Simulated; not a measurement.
Geometry optimisation: input, command and trajectory.

```yaml
crystal:
  lattice:
    - [-3.758, -3.758, 0.0]
    - [0.0, 3.758, 3.758]
    - [-3.758, 3.758, -3.758]
  atoms:
    - { symbol: O, position: [0.1753005249, 0.3412935113, 0.8312739648] }
    - { symbol: O, position: [0.6688657729, 0.3365194417, 0.8359237518] }
    - { symbol: O, position: [0.5020253459, 0.5043323674, 0.5010512914] }
    - { symbol: O, position: [0.9933287981, 0.4984377654, 0.49846895] }
    - { symbol: O, position: [0.3330677317, 0.6643585818, 0.1701001957] }
    - { symbol: O, position: [0.8388762619, 0.6743361256, 0.1646132087] }
    - { symbol: O, position: [0.1656838966, 0.8384536646, 0.8281846455] }
    - { symbol: O, position: [0.6619812081, 0.8299503334, 0.8329854572] }
    - { symbol: O, position: [0.5008028768, 0.9937916275, 0.4973609509] }
    - { symbol: O, position: [0.99845734, 0.9956068645, 0.5046185151] }
    - { symbol: O, position: [0.337572846, 0.1746440018, 0.1680627976] }
    - { symbol: O, position: [0.8306576081, 0.1595391413, 0.1681431557] }
    - { symbol: Ni, position: [0.4944289219, 0.9956159703, 0.9981964725], spin: 2.0 }
    - { symbol: Ni, position: [0.0018710655, 0.0047268423, 0.002744548], spin: 2.0 }
    - { symbol: Ni, position: [0.8326153435, 0.1594963599, 0.6680947095], spin: 2.0 }
    - { symbol: Ni, position: [0.3347199834, 0.1772145842, 0.6670948474], spin: 2.0 }
    - { symbol: Ni, position: [0.8340199256, 0.6709490521, 0.6691113046], spin: 2.0 }
    - { symbol: Ni, position: [0.3334887443, 0.6646646104, 0.671595544], spin: 2.0 }
    - { symbol: Ni, position: [0.6673230443, 0.8316778677, 0.3322343948], spin: 2.0 }
    - { symbol: Ni, position: [0.1665844261, 0.8300805628, 0.3375517118], spin: 2.0 }
    - { symbol: Cd, position: [0.6651711029, 0.3331401991, 0.3313127822] }
    - { symbol: Cd, position: [0.1677846494, 0.3358075953, 0.3331782099] }
    - { symbol: Cd, position: [0.503856405, 0.5003683451, 0.9993943773] }
    - { symbol: Cd, position: [0.0039023575, 0.5033372797, 0.0005385441] }
  symmetry: { detect: false }
basis:
  ecutwfc: 500
kpoints:
  mp_grid: { grid: [3, 3, 2], shift: [0.0, 0.0, 0.5] }
hamiltonian:
  xc: r2scan
scf:
  occupations: { method: gaussian, width: 0.1 }
  lower_state_search: "off"
output:
  forces: true
  stress: true
  eigenvalues: true
  populations: true
magnetization:
  spin_polarized: true
relax:
  adjacent_minimum: "off"
  f_tol: 0.04
  max_steps: 50
  cell: { stress_tol: 0.3 }
```

```bash
dft run input.yaml --threads 4 --pin off --max-ram 9216MiB --backend cpu --events-out ev --progress --plain --runs-dir out
```

Theory: DFT r2SCAN, scalar-relativistic, plane waves, PAW.

Of 9 frames 8 are shown, positions in Å and forces in eV/Å; the SCF threshold varies from step to step. Steps run on the plane waves of an earlier cell, with a Pulay correction in the pressure. The basis is chosen afresh for the last frame, the zero of the energies, and at times for earlier ones too; energy and pressure can step there, also at an unchanged geometry. Here that happened at step 7 (-20 meV/atom, 2.2 GPa); frames between the last choice of the basis and such a step carry an error that grows, as the cell changes, to that size.

```xyz
24
Lattice="-3.7580 -3.7580 0.0000 0.0000 3.7580 3.7580 -3.7580 3.7580 -3.7580" Properties=species:S:1:pos:R:3:forces:R:3 pbc="T T T" step=1 free_energy_over_end_meV_per_atom=2102.39 pressure_GPa=247.69
O    -3.7827    3.7477   -1.8413    6.3091   -4.3337   -1.3177
O    -5.6550    1.8924   -1.8768    5.4373   -6.9283   -0.3790
O    -3.7696    1.8916    0.0123   -5.2104    4.8830    0.1260
O    -5.6062    0.0134   -0.0001   -6.2173    5.1915   -0.7517
O    -1.8909    1.8842    1.8574   -5.1556    4.8892    6.6241
O    -3.7711    0.0003    1.9155   -5.6380    5.1654    4.4807
O    -3.7350    5.6406    0.0386   -0.5426    0.4469    4.7904
O    -5.6181    3.7616   -0.0114   -1.0056    0.5503    5.8529
O    -3.7511    3.7217    1.8656   -0.3445    0.9582   -5.0351
O    -5.6486    1.8856    1.8451    0.2008   -0.4846   -3.5253
O    -1.9002    0.0193    0.0247    6.4578   -6.0093   -6.6041
O    -3.7535   -1.8902   -0.0323    5.5942   -4.9124   -3.9589
Ni   -5.6093    5.6347   -0.0097   -0.4415    0.1798    0.0084
Ni   -0.0173    0.0210    0.0074    0.5717   -0.8572    0.5293
Ni   -5.6397   -0.0189   -1.9113   -0.1777    1.2042    0.1757
Ni   -3.7648    1.9150   -1.8410   -0.2866   -1.6847   -1.3511
Ni   -5.6488    1.9017    0.0069    0.5899   -0.9427    0.0836
Ni   -3.7771    3.7684   -0.0260    1.4684   -0.0309    2.1990
Ni   -3.7563    1.8662    1.8769   -0.6454    0.2503   -0.0644
Ni   -1.8945    3.7619    1.8509    0.0266    0.4446    1.0807
Cd   -3.7448   -0.0027    0.0069   -1.2056    0.7035   -1.2099
Cd   -1.8826    1.8835    0.0099   -0.5962    1.5431   -3.6162
Cd   -5.6492    3.7426   -1.8753    0.0432    0.7262    1.2292
Cd   -0.0167    1.8789    1.8895    0.7681   -0.9524    0.6335
24
Lattice="-3.9420 -3.9418 -0.0008 0.0064 3.9361 3.9348 -3.9363 3.9353 -3.9404" Properties=species:S:1:pos:R:3:forces:R:3 pbc="T T T" step=2 free_energy_over_end_meV_per_atom=850.92 pressure_GPa=121.07
O    -3.9175    3.8880   -1.9331    3.1442   -2.0688   -0.8029
O    -5.8846    1.9327   -1.9692    2.7080   -3.3527   -0.2227
O    -3.9861    2.0150    0.0065   -2.5246    2.3661    0.0301
O    -5.9180    0.0466   -0.0066   -3.1509    2.5463   -0.3941
O    -2.0142    2.0079    1.9831   -2.3637    2.3689    2.9463
O    -3.9890    0.0320    2.0355   -2.6808    2.3779    1.8608
O    -3.9095    5.9061    0.0703   -0.4172    0.3139    2.2732
O    -5.8838    3.9365    0.0249   -0.6330    0.3206    2.8247
O    -3.9278    3.8986    1.9129   -0.1989    0.6050   -2.4481
O    -5.9169    1.9696    1.8968    0.1262   -0.2758   -1.6719
O    -1.9497   -0.0206   -0.0161    3.0871   -2.9368   -3.0636
O    -3.8979   -2.0207   -0.0656    2.7020   -2.2692   -1.5642
Ni   -5.8653    5.8890   -0.0078   -0.2842    0.0896    0.1026
Ni   -0.0066    0.0105    0.0148    0.3918   -0.5831    0.3735
Ni   -5.9044   -0.0293   -2.0021    0.0468    0.6342    0.3810
Ni   -3.9376    1.9926   -1.9345   -0.0814   -1.1959   -0.7009
Ni   -5.9225    1.9905    0.0025    0.2287   -0.4720   -0.1792
Ni   -3.9571    3.9505   -0.0269    0.7793    0.0899    1.1624
Ni   -3.9444    1.9619    1.9560   -0.4124    0.2383   -0.1535
Ni   -1.9899    3.9498    1.9309   -0.0105    0.2614    0.5834
Cd   -3.9320   -0.0010   -0.0072   -0.4354    0.2176   -0.3274
Cd   -1.9761    1.9804   -0.0092   -0.1176    0.5065   -1.2469
Cd   -5.9123    3.9142   -1.9594   -0.1865    0.4356    0.2345
Cd   -0.0078    1.9615    1.9876    0.2830   -0.2175    0.0029
24
Lattice="-4.1038 -4.1045 -0.0008 -0.0099 4.1152 4.1139 -4.1122 4.1121 -4.1010" Properties=species:S:1:pos:R:3:forces:R:3 pbc="T T T" step=3 free_energy_over_end_meV_per_atom=256.41 pressure_GPa=51.00
O    -4.0568    4.0359   -2.0114    1.3396   -0.8345   -0.4050
O    -6.1082    1.9927   -2.0464    1.1915   -1.4136   -0.0863
O    -4.1965    2.1442    0.0133   -1.0506    0.9946   -0.0347
O    -6.2157    0.0952    0.0035   -1.4003    1.0481   -0.1810
O    -2.1392    2.1367    2.1086   -0.9738    0.9955    1.2288
O    -4.1995    0.0781    2.1519   -1.1244    1.0171    0.6643
O    -4.1030    6.1785    0.1137   -0.2629    0.1807    0.8460
O    -6.1559    4.1276    0.0765   -0.3437    0.1497    1.1111
O    -4.1139    4.0891    1.9805   -0.0942    0.3254   -0.9653
O    -6.1826    2.0737    1.9692    0.0848   -0.1280   -0.5890
O    -1.9981   -0.0532   -0.0473    1.3169   -1.2825   -1.2932
O    -4.0303   -2.1292   -0.0839    1.1405   -0.9261   -0.5598
Ni   -6.1362    6.1568    0.0165   -0.1217   -0.0163    0.0885
Ni    0.0033   -0.0005    0.0196    0.2695   -0.3657    0.1844
Ni   -6.1516   -0.0188   -2.0720    0.0484    0.2940    0.2389
Ni   -4.1056    2.0712   -2.0164   -0.0143   -0.6193   -0.3963
Ni   -6.1915    2.0946    0.0112    0.1003   -0.2223   -0.0787
Ni   -4.1412    4.1405   -0.0094    0.3681    0.0281    0.5788
Ni   -4.1344    2.0729    2.0466   -0.2608    0.2018   -0.0901
Ni   -2.0968    4.1399    2.0259   -0.0490    0.1721    0.2935
Cd   -4.1076    0.0110   -0.0046   -0.2795    0.1608   -0.2680
Cd   -2.0671    2.0730   -0.0066   -0.1053    0.2580   -0.6277
Cd   -6.1784    4.1001   -2.0301    0.0168    0.1456    0.2271
Cd   -0.0125    2.0514    2.0774    0.2041   -0.1634    0.1142
24
Lattice="-4.2340 -4.2364 -0.0014 -0.0463 4.2840 4.2873 -4.2598 4.2608 -4.2178" Properties=species:S:1:pos:R:3:forces:R:3 pbc="T T T" step=4 free_energy_over_end_meV_per_atom=47.97 pressure_GPa=14.04
O    -4.1690    4.1618   -2.0640    0.4260   -0.2131   -0.1822
O    -6.2858    2.0469   -2.0889    0.3607   -0.4530   -0.0317
O    -4.3900    2.2712    0.0376   -0.3058    0.2862   -0.0138
O    -6.4879    0.1545    0.0424   -0.4512    0.3037   -0.0802
O    -2.2548    2.2587    2.2295   -0.2784    0.2872    0.3721
O    -4.3798    0.1372    2.2522   -0.3361    0.2994    0.1347
O    -4.2919    6.4258    0.1744   -0.1030    0.0699    0.2075
O    -6.4075    4.3062    0.1528   -0.1483    0.0505    0.3215
O    -4.2880    4.2743    2.0707   -0.0510    0.1527   -0.2577
O    -6.4154    2.1827    2.0698    0.0287   -0.0429   -0.1159
O    -2.0432   -0.0798   -0.0588    0.4172   -0.4001   -0.4031
O    -4.1457   -2.2117   -0.0855    0.3384   -0.2549   -0.0923
Ni   -6.3898    6.4006    0.0798   -0.0619    0.0080    0.0092
Ni    0.0130   -0.0137    0.0151    0.1080   -0.1397    0.0523
Ni   -6.3569   -0.0015   -2.1172   -0.0219    0.1636    0.0808
Ni   -4.2437    2.1406   -2.0858   -0.0525   -0.2204   -0.1849
Ni   -6.4289    2.1963    0.0567    0.0869   -0.1339   -0.0158
Ni   -4.3122    4.3111    0.0398    0.2000   -0.0311    0.2626
Ni   -4.3083    2.1906    2.1491   -0.0946    0.0611    0.0005
Ni   -2.2016    4.3160    2.1391    0.0004    0.0475    0.1536
Cd   -4.2724    0.0390   -0.0001   -0.1279    0.0770   -0.1349
Cd   -2.1606    2.1612    0.0067   -0.0515    0.1161   -0.2777
Cd   -6.3948    4.2632   -2.0513    0.0212    0.0452    0.1214
Cd   -0.0158    2.1304    2.1696    0.0964   -0.0792    0.0741
24
Lattice="-4.3278 -4.3278 0.0001 -0.0276 4.3553 4.3641 -4.3376 4.3378 -4.3190" Properties=species:S:1:pos:R:3:forces:R:3 pbc="T T T" step=6 free_energy_over_end_meV_per_atom=21.17 pressure_GPa=0.01
O    -4.2131    4.2124   -2.1499   -0.0014   -0.0004   -0.0035
O    -6.3770    2.0482   -2.1505   -0.0018    0.0022   -0.0017
O    -4.4872    2.3219    0.0311    0.0007   -0.0002    0.0020
O    -6.6511    0.1582    0.0324    0.0024   -0.0018   -0.0017
O    -2.3092    2.3077    2.2765    0.0001    0.0013   -0.0018
O    -4.4729    0.1440    2.2765   -0.0012    0.0004   -0.0004
O    -4.3667    6.5307    0.1515   -0.0011   -0.0035   -0.0050
O    -6.5311    4.3665    0.1511    0.0012   -0.0021   -0.0043
O    -4.3612    4.3594    2.0931    0.0011    0.0015    0.0036
O    -6.5246    2.1959    2.0935   -0.0011    0.0003    0.0022
O    -2.0536   -0.1114   -0.0770   -0.0001   -0.0003    0.0015
O    -4.2177   -2.2751   -0.0767    0.0012   -0.0024   -0.0002
Ni   -6.5026    6.5014    0.0553   -0.0027    0.0038    0.0031
Ni    0.0266   -0.0279    0.0102   -0.0036    0.0066    0.0041
Ni   -6.4908   -0.0018   -2.1726    0.0001   -0.0010    0.0050
Ni   -4.3270    2.1620   -2.1723    0.0004    0.0004    0.0025
Ni   -6.5373    2.2082    0.0527    0.0006    0.0015   -0.0014
Ni   -4.3732    4.3721    0.0525   -0.0011    0.0016   -0.0004
Ni   -4.3894    2.2243    2.1892    0.0036   -0.0045   -0.0031
Ni   -2.2253    4.3880    2.1891    0.0023   -0.0023   -0.0019
Cd   -4.3692    0.0403   -0.0189    0.0019   -0.0026    0.0041
Cd   -2.2053    2.2041   -0.0191    0.0018   -0.0017    0.0062
Cd   -6.4951    4.3302   -2.1009   -0.0015    0.0007   -0.0037
Cd    0.0062    2.1563    2.2182   -0.0012    0.0022   -0.0035
24
Lattice="-4.3278 -4.3278 0.0001 -0.0276 4.3553 4.3641 -4.3376 4.3378 -4.3190" Properties=species:S:1:pos:R:3:forces:R:3 pbc="T T T" step=7 free_energy_over_end_meV_per_atom=0.85 pressure_GPa=2.24
O    -4.2131    4.2124   -2.1499    0.0049   -0.0071   -0.0058
O    -6.3770    2.0482   -2.1505    0.0046   -0.0040   -0.0036
O    -4.4872    2.3219    0.0311   -0.0056    0.0064    0.0040
O    -6.6511    0.1582    0.0324   -0.0043    0.0047   -0.0001
O    -2.3092    2.3077    2.2765   -0.0054    0.0064    0.0033
O    -4.4729    0.1440    2.2765   -0.0061    0.0055    0.0044
O    -4.3667    6.5307    0.1515   -0.0010   -0.0040    0.0008
O    -6.5311    4.3665    0.1511    0.0015   -0.0024    0.0020
O    -4.3612    4.3594    2.0931    0.0009    0.0020   -0.0020
O    -6.5246    2.1959    2.0935   -0.0013    0.0003   -0.0040
O    -2.0536   -0.1114   -0.0770    0.0055   -0.0055   -0.0038
O    -4.2177   -2.2751   -0.0767    0.0063   -0.0073   -0.0050
Ni   -6.5026    6.5014    0.0553   -0.0026    0.0036    0.0023
Ni    0.0266   -0.0279    0.0102   -0.0039    0.0067    0.0027
Ni   -6.4908   -0.0018   -2.1726   -0.0002   -0.0006   -0.0008
Ni   -4.3270    2.1620   -2.1723    0.0000    0.0014   -0.0028
Ni   -6.5373    2.2082    0.0527    0.0009    0.0010    0.0044
Ni   -4.3732    4.3721    0.0525   -0.0008    0.0009    0.0046
Ni   -4.3894    2.2243    2.1892    0.0036   -0.0042   -0.0022
Ni   -2.2253    4.3880    2.1891    0.0020   -0.0022   -0.0016
Cd   -4.3692    0.0403   -0.0189    0.0007   -0.0014    0.0022
Cd   -2.2053    2.2041   -0.0191    0.0006   -0.0006    0.0044
Cd   -6.4951    4.3302   -2.1009   -0.0003   -0.0006   -0.0020
Cd    0.0062    2.1563    2.2182    0.0000    0.0011   -0.0016
24
Lattice="-4.3404 -4.3403 0.0000 -0.0326 4.3729 4.3848 -4.3511 4.3511 -4.3304" Properties=species:S:1:pos:R:3:forces:R:3 pbc="T T T" step=8 free_energy_over_end_meV_per_atom=0.14 pressure_GPa=0.23
O    -4.2282    4.2273   -2.1563    0.0074   -0.0097    0.0002
O    -6.3985    2.0569   -2.1567    0.0070   -0.0064    0.0006
O    -4.5027    2.3311    0.0395   -0.0080    0.0088   -0.0012
O    -6.6731    0.1611    0.0403   -0.0060    0.0071   -0.0035
O    -2.3192    2.3177    2.2880   -0.0008    0.0023    0.0058
O    -4.4890    0.1476    2.2878   -0.0020    0.0013    0.0080
O    -4.3845    6.5544    0.1575    0.0038   -0.0085    0.0034
O    -6.5553    4.3839    0.1573    0.0075   -0.0063    0.0037
O    -4.3793    4.3777    2.1098   -0.0032    0.0048   -0.0044
O    -6.5487    2.2075    2.1100   -0.0066    0.0053   -0.0064
O    -2.0607   -0.1105   -0.0752    0.0008   -0.0013   -0.0058
O    -4.2312   -2.2803   -0.0749    0.0022   -0.0041   -0.0080
Ni   -6.5286    6.5273    0.0628    0.0011   -0.0002    0.0033
Ni    0.0255   -0.0269    0.0084   -0.0009    0.0035    0.0026
Ni   -6.5132    0.0016   -2.1815    0.0013   -0.0027   -0.0004
Ni   -4.3431    2.1716   -2.1812    0.0023    0.0000   -0.0016
Ni   -6.5582    2.2164    0.0635   -0.0009    0.0029    0.0037
Ni   -4.3877    4.3865    0.0635   -0.0037    0.0029    0.0032
Ni   -4.4053    2.2338    2.2045    0.0000    0.0007   -0.0032
Ni   -2.2349    4.4039    2.2045   -0.0020    0.0012   -0.0039
Cd   -4.3843    0.0429   -0.0165   -0.0017    0.0013   -0.0015
Cd   -2.2140    2.2129   -0.0167   -0.0026    0.0018    0.0017
Cd   -6.5169    4.3456   -2.1013    0.0025   -0.0037    0.0013
Cd    0.0043    2.1645    2.2292    0.0025   -0.0011    0.0023
24
Lattice="-4.3404 -4.3403 0.0000 -0.0326 4.3729 4.3848 -4.3511 4.3511 -4.3304" Properties=species:S:1:pos:R:3:forces:R:3 pbc="T T T" step=9 free_energy_over_end_meV_per_atom=0.00 pressure_GPa=0.22
O    -4.2282    4.2273   -2.1563    0.0074   -0.0097    0.0002
O    -6.3985    2.0569   -2.1567    0.0070   -0.0065    0.0006
O    -4.5027    2.3311    0.0395   -0.0081    0.0088   -0.0011
O    -6.6731    0.1611    0.0403   -0.0060    0.0072   -0.0034
O    -2.3192    2.3177    2.2880   -0.0008    0.0024    0.0058
O    -4.4890    0.1476    2.2878   -0.0020    0.0013    0.0080
O    -4.3845    6.5544    0.1575    0.0039   -0.0085    0.0033
O    -6.5553    4.3839    0.1573    0.0075   -0.0063    0.0037
O    -4.3793    4.3777    2.1098   -0.0032    0.0048   -0.0043
O    -6.5487    2.2075    2.1100   -0.0067    0.0053   -0.0063
O    -2.0607   -0.1105   -0.0752    0.0009   -0.0013   -0.0058
O    -4.2312   -2.2803   -0.0749    0.0022   -0.0041   -0.0080
Ni   -6.5286    6.5273    0.0628    0.0013   -0.0003    0.0034
Ni    0.0255   -0.0269    0.0084   -0.0008    0.0034    0.0027
Ni   -6.5132    0.0016   -2.1815    0.0015   -0.0029    0.0002
Ni   -4.3431    2.1716   -2.1812    0.0025   -0.0001   -0.0010
Ni   -6.5582    2.2164    0.0635   -0.0011    0.0031    0.0031
Ni   -4.3877    4.3865    0.0635   -0.0039    0.0031    0.0026
Ni   -4.4053    2.2338    2.2045   -0.0002    0.0008   -0.0033
Ni   -2.2349    4.4039    2.2045   -0.0021    0.0014   -0.0040
Cd   -4.3843    0.0429   -0.0165   -0.0016    0.0012   -0.0014
Cd   -2.2140    2.2129   -0.0167   -0.0025    0.0017    0.0018
Cd   -6.5169    4.3456   -2.1013    0.0024   -0.0036    0.0012
Cd    0.0043    2.1645    2.2292    0.0024   -0.0011    0.0021
```

The cell swells from 6.6 to 10.4 Å³ an atom. At the end the space group is P2_1/m (tolerance 0.05 Å).

Time: 12 min on 4 threads of Arm Neoverse V2, with other jobs on the host, peak memory 2.2 GiB.

The state reached may not be the lowest one. The k mesh is coarse. Moments started parallel, and an antiferromagnetic order may lie lower.